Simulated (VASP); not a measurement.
# MgZn2O3 (P3m1) in VASP: settings compared

The runs below take MgZn2O3 through relaxation of cell and atoms, single point, with PBE, r2SCAN.

Everything below comes from runs of VASP 6.6.1. Logs are shortened: lines on timing, memory, paths and dates and some standing lists are left out, and cuts for length are marked.

**1. Starting point**

It takes space group P3m1 (No. 156, trigonal). Conventional cell: a = 3.273 Å, b = 3.273 Å, c = 7.952 Å, α = 90.00°, β = 90.00°, γ = 120.00°. Mg (site symmetry 3m) has 4 O at 1.99 Å as nearest neighbours. Around Zn (site symmetry 3m) lie 4 O at 2.00 to 2.01 Å. Zn (site symmetry 3m) is surrounded by 4 O at 2.00 to 2.01 Å. Around O (site symmetry 3m) lie 3 Mg at 1.99 Å and 1 Zn at 2.00 Å. O (site symmetry 3m) has 4 Zn at 2.00 to 2.01 Å as nearest neighbours. Around O (site symmetry 3m) lie 1 Mg at 1.99 Å and 3 Zn at 2.01 Å.

The cell was built by a generator and needn't be a form met in nature.

**2. Relaxation of cell and atoms, PBE**

Contents of INCAR:

```
PREC = Accurate ; ENCUT = 520
EDIFF = 1E-6 ; ISMEAR = 0
SIGMA = 0.03 ; LREAL = F
LASPH = T ; NELM = 120
ALGO = Normal ; ISIF = 3
LWAVE = F ; LCHARG = F
GGA = PE ; IBRION = 2
NSW = 90 ; EDIFFG = -0.01
KPAR = 2
```

Contents of KPOINTS:

```
Automatic mesh
0
Gamma
  8 8 4
```

Contents of POSCAR:

```
MgZn2O3
1.0
    3.2733410100      0.0000000000      0.0000000000
   -1.6366705100      2.8347964700      0.0000000000
    0.0000000000      0.0000000000      7.9520000000
Mg Zn O
1 2 3
Direct
    0.0000000000      0.0000000000      0.9968561400
    0.6666666700      0.3333333300      0.6687625800
    0.3333333300      0.6666666700      0.3326207200
    0.6666666700      0.3333333300      0.9203973800
    0.3333333300      0.6666666700      0.5845070400
    0.0000000000      0.0000000000      0.2469818900
```

Potentials or basis: VASP PAW PBE potentials, release 64 (Mg, Zn, O).

Run with:

```sh
cat potpaw_PBE.64/Mg/POTCAR potpaw_PBE.64/Zn/POTCAR potpaw_PBE.64/O/POTCAR > POTCAR
mpirun -np 2 vasp_std > vasp.out
```

OUTCAR:

```text
PREC = Accurate
   ENCUT = 520
   EDIFF = 1E-6
   ISMEAR = 0
   LREAL = F
   LASPH = T
   NELM = 120
   ISIF = 3
   GGA = PE
   IBRION = 2
   NSW = 90
   EDIFFG = -0.01

 ion  position               nearest neighbor table
   1  0.000  0.000  0.997-   4 1.99   4 1.99   4 1.99   6 1.99   2 3.22   2 3.22   2 3.22   3 3.27
                             3 3.27   3 3.27
   2  0.667  0.333  0.669-   4 2.00   5 2.01   5 2.01   5 2.01   1 3.22   1 3.22   1 3.22
   3  0.333  0.667  0.333-   5 2.00   6 2.01   6 2.01   6 2.01   1 3.27   1 3.27   1 3.27
   4  0.667  0.333  0.920-   1 1.99   1 1.99   1 1.99   2 2.00
   5  0.333  0.667  0.585-   3 2.00   2 2.01   2 2.01   2 2.01
   6  0.000  0.000  0.247-   1 1.99   3 2.01   3 2.01   3 2.01

  LATTYP: Found a hexagonal cell.
 ALAT       =     3.2733410100
 C/A-ratio  =     2.4293222050

  Lattice vectors:

 A1 = (   3.2733410100,   0.0000000000,   0.0000000000)
 A2 = (  -1.6366705100,   2.8347964700,   0.0000000000)
 A3 = (   0.0000000000,   0.0000000000,   7.9520000000)

Analysis of symmetry for initial positions (statically):
=====================================================================
 Subroutine PRICEL returns:
 Original cell was already a primitive cell.

 Routine SETGRP: Setting up the symmetry group for a
 hexagonal supercell.

 Subroutine GETGRP returns: Found  6 space group operations
 (whereof  6 operations were pure point group operations)
 out of a pool of 24 trial point group operations.

The static configuration has the point symmetry C_3v.

Analysis of symmetry for dynamics (positions and initial velocities):
=====================================================================
 Subroutine PRICEL returns:
 Original cell was already a primitive cell.

 Routine SETGRP: Setting up the symmetry group for a
 hexagonal supercell.

 Subroutine GETGRP returns: Found  6 space group operations
 (whereof  6 operations were pure point group operations)
 out of a pool of 24 trial point group operations.

The dynamic configuration has the point symmetry C_3v.

 Subroutine INISYM returns: Found  6 space group operations
 (whereof  6 operations are pure point group operations),
 and found     1 'primitive' translations

----------------------------------------------------------------------------------------

                                     Primitive cell

  volume of cell :      73.7886

  direct lattice vectors                    reciprocal lattice vectors
     3.273341010  0.000000000  0.000000000     0.305498265  0.176379506  0.000000000
    -1.636670510  2.834796470  0.000000000     0.000000000  0.352759011  0.000000000
     0.000000000  0.000000000  7.952000000     0.000000000  0.000000000  0.125754527

  length of vectors
     3.273341010  3.273341013  7.952000000     0.352759012  0.352759011  0.125754527

  position of ions in fractional coordinates (direct lattice)
     0.000000000  0.000000000  0.996856140
     0.666666670  0.333333330  0.668762580
     0.333333330  0.666666670  0.332620720
     0.666666670  0.333333330  0.920397380
     0.333333330  0.666666670  0.584507040
     0.000000000  0.000000000  0.246981890

  ion indices of the primitive-cell ions
   primitive index   ion index
                 1           1
                 2           2
                 3           3
                 4           4
                 5           5
                 6           6

----------------------------------------------------------------------------------------

 KPOINTS: Automatic mesh

Automatic generation of k-mesh.
 Grid dimensions read from file:
 generate k-points for:    8    8    4

 Generating k-lattice:

  Cartesian coordinates                     Fractional coordinates (reciprocal lattice)
     0.038187283  0.022047438  0.000000000     0.125000000  0.000000000  0.000000000
     0.000000000  0.044094876  0.000000000     0.000000000  0.125000000  0.000000000
     0.000000000  0.000000000  0.031438632     0.000000000  0.000000000  0.250000000

  Length of vectors
     0.044094876  0.044094876  0.031438632

  Shift w.r.t. Gamma in fractional coordinates (k-lattice)
     0.000000000  0.000000000  0.000000000

 Subroutine IBZKPT returns following result:
 ===========================================

 Found     35 irreducible k-points:

 Following reciprocal coordinates:
            Coordinates               Weight
  0.000000  0.000000  0.000000      1.000000
  0.125000  0.000000  0.000000      6.000000
  0.250000  0.000000  0.000000      6.000000
  0.375000 -0.000000  0.000000      6.000000
  0.500000  0.000000  0.000000      3.000000
  0.125000  0.125000  0.000000      6.000000
[... 16 lines left out ...]
 -0.125000  0.500000  0.250000     12.000000
  0.250000  0.250000  0.250000     12.000000
 [... further k-points ...]
   k-points           NKPTS =     35   k-points in BZ     NKDIM =     35   number of bands    NBANDS=     26
   number of dos      NEDOS =    301   number of ions     NIONS =      6
   total plane-waves  NPLWV =  34560
   dimension x,y,z NGX =    24 NGY =   24 NGZ =   60
   dimension x,y,z NGXF=    48 NGYF=   48 NGZF=  120
   ions per type =               1   2   3
   NGX,Y,Z   is equivalent  to a cutoff of  12.19, 12.19, 12.54 a.u.
   NGXF,Y,Z  is equivalent  to a cutoff of  24.38, 24.38, 25.09 a.u.
 SYSTEM =  unknown system
   PREC   = accura    normal or accurate (medium, high low for compatibility)
   ISTART =      0    job   : 0-new  1-cont  2-samecut
   ICHARG =      2    charge: 1-file 2-atom 10-const
   ISPIN  =      1    spin polarized calculation?
   LNONCOLLINEAR =      F non collinear calculations
   LSORBIT =      F    spin-orbit coupling
   LASPH  =      T    aspherical Exc in radial PAW
   ENCUT  =  520.0 eV  38.22 Ry    6.18 a.u.   6.09  6.09 14.79*2*pi/ulx,y,z
   NELM   =    120;   NELMIN=  2; NELMDL= -5     # of ELM steps
   EDIFF  = 0.1E-05   stopping-criterion for ELM
   LREAL  =      F    real-space projection
   EDIFFG = -.1E-01   stopping-criterion for IOM
   NSW    =     90    number of steps for IOM
   IBRION =      2    ionic relax: 0-MD 1-quasi-New 2-CG
   NFREE  =      1    steps in history (QN), initial steepest desc. (CG)
   ISIF   =      3    stress and relaxation
   ISYM   =      2    0-nonsym 1-usesym 2-fastsym
   POTIM  = 0.5000    time-step for ionic-motion
   TEBEG  =    0.0;   TEEND  =   0.0 temperature during run
   PSTRESS=    0.0 pullay stress
   NELECT =      44.0000    total number of electrons
   NUPDOWN=      -1.0000    fix difference up-down
   EMIN   =  10.00;   EMAX   =-10.00  energy-range for DOS
   EFERMI =   0.00;   METHOD = LEGACY
   ISMEAR =     0;   SIGMA  =   0.03  broadening in eV -4-tet -1-fermi 0-gaus
   EFERMI_NEDOS =   21; number of points for ismear=-14 and -15
   IALGO  =     38    algorithm
   IMIX   =      4    mixing-type and parameters
     AMIX     =   0.40;   BMIX     =  1.00
     AMIX_MAG =   1.60;   BMIX_MAG =  1.00
  volume/ion in A,a.u.               =      12.30        82.99
  Fermi-wavevector in a.u.,A,eV,Ry     =   1.377937  2.603923 25.833506  1.898709
  Thomas-Fermi vector in A             =   2.503044
   LORBIT       =      0    0 simple, 1 ext, 2 COOP (PROOUT), +10 PAW based schemes
   GGA     = PE    functional components
   LHFCALC =     F    Hartree Fock is set to
   AEXX    =    0.0000 exact exchange contribution
   IVDW    =     0    specifies the selected vdW correction
   LEPSILON=     F    determine dielectric tensor
   LRPA    =     F    only Hartree local field effects (RPA)
 conjugate gradient relaxation of ions
 non-spin polarized calculation
 Gauss-broadening in eV      SIGMA  =   0.03
  energy-cutoff  :      520.00
  volume of cell :       73.79
 maximum number of plane-waves:      2008
   NGX = 13   NGY = 13   NGZ = 29

--------------------------------------- Ionic step        1  -------------------------------------------

 number of electron      44.0000048 magnetization

 Free energy of the ion-electron system (eV)
  ---------------------------------------------------
  ext. energy  EPLUGINS =         0.00000000
  ---------------------------------------------------
  free energy    TOTEN  =       -29.57953734 eV

  energy without entropy =      -29.57953734  energy(sigma->0) =      -29.57953734

------------------------ aborting loop because EDIFF is reached ----------------------------------------

  FORCE on cell =-STRESS in cart. coord.  units (eV):
  Direction    XX          YY          ZZ          XY          YZ          ZX
  --------------------------------------------------------------------------------------
  -------------------------------------------------------------------------------------
  Total       -0.0003080     -0.0003080      0.2269523      0.0000000     -0.0000000      0.0000000
  in kB       -0.0066879     -0.0066879      4.9278303      0.0000000     -0.0000000      0.0000000
  external PRESSURE =       1.6381515 kB  Pullay stress =       0.0000000 kB
[... 145 lines left out ...]
  energy  without entropy=      -29.5798764323  energy(sigma->0) =      -29.57987643

--------------------------------------- Ionic step        5  -------------------------------------------

 number of electron      44.0000052 magnetization

 Free energy of the ion-electron system (eV)
  ---------------------------------------------------
  ext. energy  EPLUGINS =         0.00000000
  ---------------------------------------------------
  free energy    TOTEN  =       -29.57990828 eV

  energy without entropy =      -29.57990828  energy(sigma->0) =      -29.57990828

 E-fermi :   1.1853     XC(G=0): -10.3472

 val. band max:        1.0512410928   @ k =   0.0000   0.0000   0.0000
 cond. band min:       2.2669252586   @ k =   0.0000   0.0000   0.0000
 fundamental gap:      1.2156841657
 Fermi energy:         1.1852859301

 k-point     1 :       0.0000    0.0000    0.0000
  band No.  band energies     occupation
      1     -16.4082      2.00000
      2     -15.9702      2.00000
      3     -15.6860      2.00000
      4      -4.4257      2.00000
      5      -4.2806      2.00000
      6      -4.2806      2.00000
[... 685 lines left out ...]
     25       8.0452      0.00000
     26       9.5306      0.00000

 [... further k-points ...]

------------------------ aborting loop because EDIFF is reached ----------------------------------------

  FORCE on cell =-STRESS in cart. coord.  units (eV):
  Direction    XX          YY          ZZ          XY          YZ          ZX
  --------------------------------------------------------------------------------------
  -------------------------------------------------------------------------------------
  Total       -0.0003855     -0.0003855      0.0043552      0.0000000      0.0000000      0.0000000
  in kB       -0.0083590     -0.0083590      0.0944277      0.0000000      0.0000000      0.0000000
  external PRESSURE =       0.0259032 kB  Pullay stress =       0.0000000 kB
[... 21 lines left out ...]
  FREE ENERGIE OF THE ION-ELECTRON SYSTEM (eV)
  ---------------------------------------------------
  free  energy   TOTEN  =       -29.5799082826 eV

  energy  without entropy=      -29.5799082826  energy(sigma->0) =      -29.57990828

 reached required accuracy - stopping structural energy minimisation
```

It took 78 s on 2 MPI ranks of Intel Xeon Platinum 8488C (Sapphire Rapids), shared host; peak memory 0.21 GiB.

Results:

```yaml
Free_energy: -29.5799 eV
Relaxed_volume: 12.32 Å³/atom
Relaxed_cell: a = 3.271 Å, b = 3.271 Å, c = 7.974 Å, α = 90.00°, β = 90.00°, γ = 120.00°
Space_group_after_relaxing_to_0.05_Å: P3m1 (No. 156)
Energy_gained_by_relaxing: 0.1 meV/atom
Ionic_steps: 5
Pressure_after_relaxing: 0.0 GPa
Largest_force_after_relaxing: 0.008 eV/Å
Band_gap_on_the_k_mesh: 1.22 eV, direct
```

Forces in eV/Å, atoms in the order of the input:
```
Mg   0.000  0.000 -0.001
Zn   0.000  0.000  0.003
Zn   0.000  0.000  0.001
O    0.000  0.000  0.002
O    0.000  0.000  0.003
O    0.000  0.000 -0.008
```

The path:
```csv
step,energy change (eV),largest force (eV/Å),pressure (GPa),volume (Å³)
1,0.0000,0.0207,0.16,73.79
2,-0.0003,0.0208,-0.04,73.92
3,-0.0003,0.0223,-0.06,73.94
4,-0.0003,0.0122,-0.04,73.92
5,-0.0004,0.0078,0.00,73.90
```

Final structure:
```cif
data_structure
_symmetry_space_group_name_H-M 'P 1'
_symmetry_Int_Tables_number 1
_cell_length_a 3.2712
_cell_length_b 3.2712
_cell_length_c 7.9742
_cell_angle_alpha 90.000
_cell_angle_beta 90.000
_cell_angle_gamma 120.000
_cell_volume 73.90
loop_
_atom_site_label
_atom_site_type_symbol
_atom_site_fract_x
_atom_site_fract_y
_atom_site_fract_z
_atom_site_occupancy
Mg1 Mg 0.00000 0.00000 0.99716 1
Zn1 Zn 0.66667 0.33333 0.66881 1
Zn2 Zn 0.33333 0.66667 0.33300 1
O1 O 0.66667 0.33333 0.92007 1
O2 O 0.33333 0.66667 0.58405 1
O3 O 0.00000 0.00000 0.24704 1
```

**3. Relaxation of cell and atoms, PBE**

Contents of INCAR:

```
PREC = Accurate ; ENCUT = 520
EDIFF = 1E-7 ; ISMEAR = 0
SIGMA = 0.03 ; LREAL = F
LASPH = T ; NELM = 120
ALGO = Normal ; ISIF = 3
LWAVE = F ; LCHARG = F
GGA = PE ; IBRION = 2
NSW = 60 ; EDIFFG = -0.005
POTIM = 0.3 ; KPAR = 2
```

KPOINTS is that of step 2.

Contents of POSCAR:

```
MgZn2O3                                 
1.0
    3.2711622202      0.0000000000     -0.0000000000
   -1.6355811151      2.8329095827     -0.0000000000
   -0.0000000000     -0.0000000000      7.9741667378
  Mg              Zn              O             
     1     2     3
Direct
     0.0000000000000000    0.0000000000000000    0.9971650298992746
     0.6666666699999979    0.3333333300000021    0.6688115759038258
     0.3333333300000021    0.6666666699999979    0.3329980381666571
     0.6666666699999979    0.3333333300000021    0.9200653894423151
     0.3333333300000021    0.6666666699999979    0.5840480754657437
     1.0000000000000000    0.0000000000000000    0.2470376411221788
```

Potentials or basis: VASP PAW PBE potentials, release 64 (Mg, Zn, O).

Run with:

```sh
cat potpaw_PBE.64/Mg/POTCAR potpaw_PBE.64/Zn/POTCAR potpaw_PBE.64/O/POTCAR > POTCAR
mpirun -np 2 vasp_std > vasp.out
```

Wall time 48 s (2 MPI ranks of Intel Xeon Platinum 8488C (Sapphire Rapids), shared host); peak memory 0.2 GiB.

The run converged. Its results:

```
Free energy                  : -29.5800 eV
Energy gained by relaxing    : 0.0 meV/atom
Ionic steps                  : 2
Pressure after relaxing      : 0.0 GPa
Largest force after relaxing : 0.005 eV/Å
Band gap on the k mesh       : 1.22 eV, direct
```

Forces on the atoms (eV/Å):
```
Mg   0.000  0.000 -0.001
Zn   0.000  0.000  0.003
Zn   0.000  0.000  0.001
O    0.000  0.000  0.000
O    0.000  0.000  0.002
O    0.000  0.000 -0.005
```

Final structure:
```
CELL_PARAMETERS angstrom
3.27110 0.00000 0.00000
-1.63555 2.83286 0.00000
0.00000 0.00000 7.97433
ATOMIC_POSITIONS crystal
Mg 0.00000 0.00000 0.99716
Zn 0.66667 0.33333 0.66882
Zn 0.33333 0.66667 0.33300
O 0.66667 0.33333 0.92007
O 0.33333 0.66667 0.58406
O 0.00000 0.00000 0.24701
```

Levels at points of the mesh, in eV from the valence-band top:
| k point | band 19 | band 20 | band 21 | band 22 | band 23 | band 24 | band 25 | band 26 |
| --- | --- | --- | --- | --- | --- | --- | --- | --- |
| (0.00, 0.00, 0.00) | -0.39 | -0.16 | 0.00 | 0.00 | 1.22 | 4.36 | 5.39 | 9.39 |
| (0.50, 0.00, 0.00) | -1.59 | -1.25 | -1.20 | -0.86 | 5.30 | 6.18 | 6.78 | 8.16 |
| (0.00, 0.00, 0.50) | -0.37 | -0.37 | -0.02 | -0.02 | 2.41 | 2.98 | 6.36 | 8.07 |
| (0.50, 0.00, 0.50) | -1.89 | -1.47 | -0.80 | -0.75 | 5.68 | 5.96 | 6.19 | 7.96 |

**4. Single point, r2SCAN**

Contents of INCAR:

```
PREC = Accurate ; ENCUT = 520
EDIFF = 1E-6 ; ISMEAR = 0
SIGMA = 0.03 ; LREAL = F
LASPH = T ; NELM = 150
ALGO = Normal ; ISIF = 2
LWAVE = F ; LCHARG = F
METAGGA = R2SCAN ; LMIXTAU = T
NBANDS = 31 ; KPAR = 2
```

KPOINTS is that of step 3.

Contents of POSCAR:

```
MgZn2O3                                 
1.0
    3.2710993618      0.0000000000      0.0000000000
   -1.6355496859      2.8328551457     -0.0000000000
   -0.0000000000      0.0000000000      7.9743272012
  Mg              Zn              O             
     1     2     3
Direct
     1.0000000000000000    0.0000000000000000    0.9971629443599812
     0.6666666699999979    0.3333333300000021    0.6688221630860797
     0.3333333300000021    0.6666666699999979    0.3330002435731726
     0.6666666699999979    0.3333333300000021    0.9200709898142557
     0.3333333300000021    0.6666666699999979    0.5840603627987780
     1.0000000000000000    0.0000000000000000    0.2470090463677208
```

Run with:

```sh
cat potpaw_PBE.64/Mg/POTCAR potpaw_PBE.64/Zn/POTCAR potpaw_PBE.64/O/POTCAR > POTCAR
mpirun -np 2 vasp_std > vasp.out
```

Wall time 2 min (2 MPI ranks of Intel Xeon Platinum 8488C (Sapphire Rapids), shared host); peak memory 0.23 GiB.

The run converged. Its results:

```yaml
Free_energy: -52.1293 eV
Pressure: -6.0 GPa
Largest_force: 0.111 eV/Å
Band_gap_on_the_k_mesh: 1.68 eV, direct
```

Forces in eV/Å, atoms in the order of the input:
```
Mg   0.000  0.000  0.045
Zn   0.000  0.000 -0.048
Zn   0.000  0.000  0.016
O    0.000  0.000 -0.111
O    0.000  0.000  0.017
O    0.000  0.000  0.082
```

Stress tensor (GPa, compression positive):
```
-6.07  0.00  0.00
 0.00 -6.07  0.00
 0.00  0.00 -5.91
```

Levels at points of the mesh, in eV from the valence-band top:
```csv
k point,band 20,band 21,band 22,band 23,band 24,band 25
"(0.00, 0.00, 0.00)",-0.18,0.00,0.00,1.68,4.91,5.96
"(0.50, 0.00, 0.00)",-1.29,-1.22,-0.89,5.79,6.80,7.39
"(0.00, 0.00, 0.50)",-0.38,-0.02,-0.02,2.83,3.47,7.01
"(0.50, 0.00, 0.50)",-1.51,-0.83,-0.77,6.24,6.50,6.77
```

Caveat: the PAW data sets were made with another functional, which shifts forces and pressure a little.
